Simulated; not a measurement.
# Structure search: one InBiO candidate

Computed with DFT PBE, scalar-relativistic, plane waves, PAW. Cutoff 420 eV, Gaussian smearing, Γ-centred meshes. Cell and atoms relax first on a coarse mesh and then on a finer one. In between, the cell is made exact in the group found at 0.06 Å. In metals the finer mesh still leaves noise of several meV/atom or more. The steps can't lower the symmetry of their start. No spin polarisation.

A trial structure of InBiO was built thus: random cell by space group and Wyckoff sites (Cmmm, No. 65). The dimensions are guesses.

```cif
data_structure
_symmetry_space_group_name_H-M 'Cmmm'
_symmetry_Int_Tables_number 65
_cell_length_a 5.3671
_cell_length_b 10.4283
_cell_length_c 5.3043
_cell_angle_alpha 90.000
_cell_angle_beta 90.000
_cell_angle_gamma 90.000
_cell_volume 296.88
loop_
_atom_site_label
_atom_site_type_symbol
_atom_site_symmetry_multiplicity
_atom_site_Wyckoff_symbol
_atom_site_fract_x
_atom_site_fract_y
_atom_site_fract_z
_atom_site_occupancy
In1 In 2 b 0.50000 0.00000 0.00000 1
Bi1 Bi 2 a 0.00000 0.00000 0.00000 1
O1 O 2 c 0.50000 0.00000 0.50000 1
```

The zero of energy is the elements' standard structures at the same level (O₂ as a molecule); no fitted shifts are applied.

Question: Where does the relaxation end?

Answer: The symmetry goes from Cmmm (No. 65) to P4/mmm (No. 123). The volume per atom shrinks by 45.6 %, from 49.5 to 26.9 Å³. The shortest distance goes from 2.65 Å (In–O) to 2.00 Å (In–O). The energy falls by about 1.1 eV/atom (the start's value is from the coarse mesh). Conventional cell: a = 4.493 Å, c = 3.997 Å. In is surrounded by 2 O at 2.00 Å and 4 Bi at 3.18 Å; Bi is surrounded by 4 In at 3.18 Å; O is surrounded by 2 In at 2.00 Å.

```cif
data_structure
_symmetry_space_group_name_H-M 'P4/mmm'
_symmetry_Int_Tables_number 123
_cell_length_a 4.4933
_cell_length_b 4.4933
_cell_length_c 3.9969
_cell_angle_alpha 90.000
_cell_angle_beta 90.000
_cell_angle_gamma 90.000
_cell_volume 80.70
loop_
_atom_site_label
_atom_site_type_symbol
_atom_site_symmetry_multiplicity
_atom_site_Wyckoff_symbol
_atom_site_fract_x
_atom_site_fract_y
_atom_site_fract_z
_atom_site_occupancy
In1 In 1 c 0.50000 0.50000 0.00000 1
Bi1 Bi 1 a 0.00000 0.00000 0.00000 1
O1 O 1 d 0.50000 0.50000 0.50000 1
```

Question: Give its energy and gap.

Answer: The energy over the elements is −0.07 eV/atom. The gap on the 10×10×12 mesh of the 3-atom cell is 0 eV (a metal).

The last run used Gaussian smearing of 0.10 eV. Spin–orbit coupling, which can matter for Bi, is left out. Symmetry constrained the relaxation, so the result can be a saddle point. Another cell of InBiO relaxed alike, in P4/nmm, lies 0.67 eV/atom lower, so this cell isn't the stable form at this level.

Wall-clock times, where recorded: PBE single point (3 atoms), 4.7 s; PBE cell relaxation (3 runs, 3 to 6 atoms), 53 to 75 s each. They ran on one thread of Arm Neoverse V1. Launch command: `dft run input.yaml --threads 1 --pin off --max-ram 2560MiB --backend cpu --events-out ev --progress --plain --runs-dir out`. The times give a sense of scale, and aren't a controlled comparison. The hosts were shared, and the program was a development build.
